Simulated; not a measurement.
# LuH2 (fluorite): exact exchange against the cheap answer

One table from this session's results is given with a row withheld; the runs are named, their logs left out.

Computed with an electronic-structure code (DFT at several levels, plane waves, PAW, unless a step's input says otherwise).

## The structure to begin with

It takes space group Fm-3m (No. 225, cubic). Conventional cell: a = 5.033 Å, b = 5.033 Å, c = 5.033 Å, α = 90.00°, β = 90.00°, γ = 90.00°. Lu (site symmetry m-3m) is surrounded by 8 H at 2.18 Å. Around H (site symmetry -43m) lie 4 Lu at 2.18 Å.

As a file:

```
CELL_PARAMETERS angstrom
0.00000 2.51650 2.51650
2.51650 0.00000 2.51650
2.51650 2.51650 0.00000
ATOMIC_POSITIONS crystal
Lu 0.00000 0.00000 0.00000
H 0.25000 0.25000 0.25000
H 0.75000 0.75000 0.75000
```

An earlier run on this cell at PBE gave -0.67 GPa at 10.624 Å³/atom (8×8×8 mesh), a metal on this mesh.

All runs below keep this geometry.

Levels to run, all on a 6×6×6 mesh: PBE; HSE06; HSE06 form (fraction 0.45, screening 0.5 Å⁻¹); PBE0 form (fraction 0.2). Hardware: 4 threads of Arm Neoverse N1, shared host.

Set-up of the first run:

input.yaml

```yaml
crystal:
  lattice:
    - [0.0, 2.5165015071, 2.5165015071]
    - [2.5165015071, 0.0, 2.5165015071]
    - [2.5165015071, 2.5165015071, 0.0]
  atoms:
    - { symbol: Lu, position: [0.0, 0.0, 0.0] }
    - { symbol: H, position: [0.25, 0.25, 0.25] }
    - { symbol: H, position: [0.75, 0.75, 0.75] }
basis:
  ecutwfc: 420
  ecutrho_ratio: 4
kpoints:
  mp_grid: { grid: [6, 6, 6] }
hamiltonian:
  xc: pbe
scf:
  occupations: { method: gaussian, width: 0.05 }
output:
  forces: true
  stress: true
  eigenvalues: true
  populations: true
  hubbard: { sites: [{ species: Lu, l: f }] }
  write_density: true
  write_potential: true
  elf: true
  volumetric_format: npy
```

Started as:

```sh
dft run input.yaml --threads 4 --pin off --max-ram 6144MiB --backend cpu --events-out ev --progress --plain --runs-dir out
```

Among the steps run: PBE; HSE06; HSE06 form (fraction 0.45, screening 0.5 Å⁻¹); PBE0 form (fraction 0.2).

One table of the session follows, with a row left open; its other results are not shown here.

```
                                        level  pressure (GPa)
                                          PBE            -0.7
                                        HSE06            -0.5
HSE06 form (fraction 0.45, screening 0.5 Å⁻¹)               ?
                     PBE0 form (fraction 0.2)            -0.6
```

Q: Estimate the row for HSE06 form (fraction 0.45, screening 0.5 Å⁻¹) from the others.

As computed: pressure (GPa): -0.1. In the column «pressure (GPa)» it is the highest.

Every hybrid shown leaves the cell metallic on this mesh. «metal» means no gap on the mesh; bands that overlap can still move apart without opening one. Gaps are over this coarse mesh alone, and total energies of different levels can't be compared. The program warned that the SCF threshold is loose for the stress of this hybrid run. For a metal under a hybrid functional this mesh is coarse.

Caveats from the session: Warnings in the runs' records: stress scf threshold loose, stress exchange threshold loose, filled band counts differ across k points.

Timing: 5 timed runs behind this (inputs of 3 atoms) took 0.71 to 20 s of wall time each (median 19 s), on 4 threads of Arm Neoverse N1. Among them: PBE single point (2 runs), 0.71 to 0.77 s each; HSE06 single point, 19 s. The times give a sense of scale, and aren't a controlled comparison. The machines were shared with other jobs. The program was a development build.
